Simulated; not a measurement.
Input, command and steps of a relaxation.

```yaml
crystal:
  lattice:
    - [0.0, 3.584863355, 3.584863355]
    - [3.584863355, 0.0, 3.584863355]
    - [3.584863355, 3.584863355, 0.0]
  atoms:
    - { symbol: Os, position: [0.625, 0.625, 0.625] }
    - { symbol: Os, position: [0.125, 0.625, 0.625] }
    - { symbol: Os, position: [0.625, 0.625, 0.125] }
    - { symbol: Os, position: [0.625, 0.125, 0.625] }
    - { symbol: C, position: [0.5, 0.5, 0.5] }
    - { symbol: C, position: [0.75, 0.75, 0.75] }
basis:
  ecutwfc: 420
kpoints:
  mp_grid: { grid: [4, 4, 4] }
hamiltonian:
  xc: pbe
scf:
  occupations: { method: gaussian, width: 0.1 }
  lower_state_search: "off"
output:
  forces: true
  stress: true
  eigenvalues: true
relax:
  adjacent_minimum: "off"
  f_tol: 0.04
  max_steps: 70
  cell: { stress_tol: 0.4 }
```

```bash
dft run input.yaml --threads 1 --pin off --max-ram 2560MiB --backend cpu --events-out ev --progress --plain --runs-dir out
```

All numbers below come from an electronic-structure code, DFT PBE, scalar-relativistic, plane waves, PAW.

Of 10 frames 10 are shown, positions in Å and forces in eV/Å; the SCF threshold varies from step to step. Steps run on the plane waves of an earlier cell, with a Pulay correction in the pressure. The basis is chosen afresh for the last frame, the zero of the energies, and at times for earlier ones too; energy and pressure step there, also at an unchanged geometry. Here that happened at step 7 (-154 meV/atom, 7.7 GPa); the frames before carry an error of that size.

```xyz
6
Lattice="0.0000 3.5849 3.5849 3.5849 0.0000 3.5849 3.5849 3.5849 0.0000" Properties=species:S:1:pos:R:3:forces:R:3 pbc="T T T" step=1 free_energy_over_end_meV_per_atom=4682.75 pressure_GPa=203.89
Os    4.4811    4.4811    4.4811    0.0000    0.0000    0.0000
Os    4.4811    2.6886    2.6886    0.0000    0.0000    0.0000
Os    2.6886    2.6886    4.4811    0.0000    0.0000    0.0000
Os    2.6886    4.4811    2.6886    0.0000    0.0000    0.0000
C     3.5849    3.5849    3.5849    0.0000    0.0000    0.0000
C     5.3773    5.3773    5.3773    0.0000    0.0000    0.0000
6
Lattice="0.0000 3.7596 3.7596 3.7596 0.0000 3.7596 3.7596 3.7596 0.0000" Properties=species:S:1:pos:R:3:forces:R:3 pbc="T T T" step=2 free_energy_over_end_meV_per_atom=2405.41 pressure_GPa=114.60
Os    4.6995    4.6995    4.6995    0.0000    0.0000    0.0000
Os    4.6995    2.8197    2.8197    0.0000    0.0000    0.0000
Os    2.8197    2.8197    4.6995    0.0000    0.0000    0.0000
Os    2.8197    4.6995    2.8197    0.0000    0.0000    0.0000
C     3.7596    3.7596    3.7596    0.0000    0.0000    0.0000
C     5.6394    5.6394    5.6394    0.0000    0.0000    0.0000
6
Lattice="0.0000 3.9344 3.9344 3.9344 0.0000 3.9344 3.9344 3.9344 0.0000" Properties=species:S:1:pos:R:3:forces:R:3 pbc="T T T" step=3 free_energy_over_end_meV_per_atom=1052.22 pressure_GPa=58.57
Os    4.9180    4.9180    4.9180    0.0000    0.0000    0.0000
Os    4.9180    2.9508    2.9508    0.0000    0.0000    0.0000
Os    2.9508    2.9508    4.9180    0.0000    0.0000    0.0000
Os    2.9508    4.9180    2.9508    0.0000    0.0000    0.0000
C     3.9344    3.9344    3.9344    0.0000    0.0000    0.0000
C     5.9016    5.9016    5.9016    0.0000    0.0000    0.0000
6
Lattice="0.0000 4.1136 4.1136 4.1136 0.0000 4.1136 4.1136 4.1136 0.0000" Properties=species:S:1:pos:R:3:forces:R:3 pbc="T T T" step=4 free_energy_over_end_meV_per_atom=357.22 pressure_GPa=21.65
Os    5.1420    5.1420    5.1420    0.0000    0.0000    0.0000
Os    5.1420    3.0852    3.0852    0.0000    0.0000    0.0000
Os    3.0852    3.0852    5.1420    0.0000    0.0000    0.0000
Os    3.0852    5.1420    3.0852    0.0000    0.0000    0.0000
C     4.1136    4.1136    4.1136    0.0000    0.0000    0.0000
C     6.1704    6.1704    6.1704    0.0000    0.0000    0.0000
6
Lattice="0.0000 4.2352 4.2352 4.2352 0.0000 4.2352 4.2352 4.2352 0.0000" Properties=species:S:1:pos:R:3:forces:R:3 pbc="T T T" step=5 free_energy_over_end_meV_per_atom=198.29 pressure_GPa=3.59
Os    5.2940    5.2940    5.2940    0.0000    0.0000    0.0000
Os    5.2940    3.1764    3.1764    0.0000    0.0000    0.0000
Os    3.1764    3.1764    5.2940    0.0000    0.0000    0.0000
Os    3.1764    5.2940    3.1764    0.0000    0.0000    0.0000
C     4.2352    4.2352    4.2352    0.0000    0.0000    0.0000
C     6.3528    6.3528    6.3528    0.0000    0.0000    0.0000
6
Lattice="0.0000 4.2638 4.2638 4.2638 0.0000 4.2638 4.2638 4.2638 0.0000" Properties=species:S:1:pos:R:3:forces:R:3 pbc="T T T" step=6 free_energy_over_end_meV_per_atom=193.28 pressure_GPa=-0.12
Os    5.3297    5.3297    5.3297    0.0000    0.0000    0.0000
Os    5.3297    3.1978    3.1978    0.0000    0.0000    0.0000
Os    3.1978    3.1978    5.3297    0.0000    0.0000    0.0000
Os    3.1978    5.3297    3.1978    0.0000    0.0000    0.0000
C     4.2638    4.2638    4.2638    0.0000    0.0000    0.0000
C     6.3956    6.3956    6.3956    0.0000    0.0000    0.0000
6
Lattice="0.0000 4.2638 4.2638 4.2638 0.0000 4.2638 4.2638 4.2638 0.0000" Properties=species:S:1:pos:R:3:forces:R:3 pbc="T T T" step=7 free_energy_over_end_meV_per_atom=39.09 pressure_GPa=7.59
Os    5.3297    5.3297    5.3297    0.0000    0.0000    0.0000
Os    5.3297    3.1978    3.1978    0.0000    0.0000    0.0000
Os    3.1978    3.1978    5.3297    0.0000    0.0000    0.0000
Os    3.1978    5.3297    3.1978    0.0000    0.0000    0.0000
C     4.2638    4.2638    4.2638    0.0000    0.0000    0.0000
C     6.3956    6.3956    6.3956    0.0000    0.0000    0.0000
6
Lattice="0.0000 4.3249 4.3249 4.3249 0.0000 4.3249 4.3249 4.3249 0.0000" Properties=species:S:1:pos:R:3:forces:R:3 pbc="T T T" step=8 free_energy_over_end_meV_per_atom=5.28 pressure_GPa=2.42
Os    5.4062    5.4062    5.4062    0.0000    0.0000    0.0000
Os    5.4062    3.2437    3.2437    0.0000    0.0000    0.0000
Os    3.2437    3.2437    5.4062    0.0000    0.0000    0.0000
Os    3.2437    5.4062    3.2437    0.0000    0.0000    0.0000
C     4.3249    4.3249    4.3249    0.0000    0.0000    0.0000
C     6.4874    6.4874    6.4874    0.0000    0.0000    0.0000
6
Lattice="0.0000 4.3582 4.3582 4.3582 0.0000 4.3582 4.3582 4.3582 0.0000" Properties=species:S:1:pos:R:3:forces:R:3 pbc="T T T" step=9 free_energy_over_end_meV_per_atom=1.17 pressure_GPa=0.01
Os    5.4478    5.4478    5.4478    0.0000    0.0000    0.0000
Os    5.4478    3.2687    3.2687    0.0000    0.0000    0.0000
Os    3.2687    3.2687    5.4478    0.0000    0.0000    0.0000
Os    3.2687    5.4478    3.2687    0.0000    0.0000    0.0000
C     4.3582    4.3582    4.3582    0.0000    0.0000    0.0000
C     6.5373    6.5373    6.5373    0.0000    0.0000    0.0000
6
Lattice="0.0000 4.3582 4.3582 4.3582 0.0000 4.3582 4.3582 4.3582 0.0000" Properties=species:S:1:pos:R:3:forces:R:3 pbc="T T T" step=10 free_energy_over_end_meV_per_atom=0.00 pressure_GPa=-0.01
Os    5.4478    5.4478    5.4478    0.0000    0.0000    0.0000
Os    5.4478    3.2687    3.2687    0.0000    0.0000    0.0000
Os    3.2687    3.2687    5.4478    0.0000    0.0000    0.0000
Os    3.2687    5.4478    3.2687    0.0000    0.0000    0.0000
C     4.3582    4.3582    4.3582    0.0000    0.0000    0.0000
C     6.5373    6.5373    6.5373    0.0000    0.0000    0.0000
```

The start puts this composition into another compound's structure type, which needn't suit it. The cell swells from 15.4 to 27.6 Å³ an atom, so the end can be far from any stable crystal. At the end the space group is Fd-3m (tolerance 0.05 Å).

It took 30 s on 1 thread of Arm Neoverse V1, with other jobs on the host, peak memory 0.42 GiB.

The k mesh is coarse. Spin–orbit coupling is left out, which can shift energies with elements as heavy as these.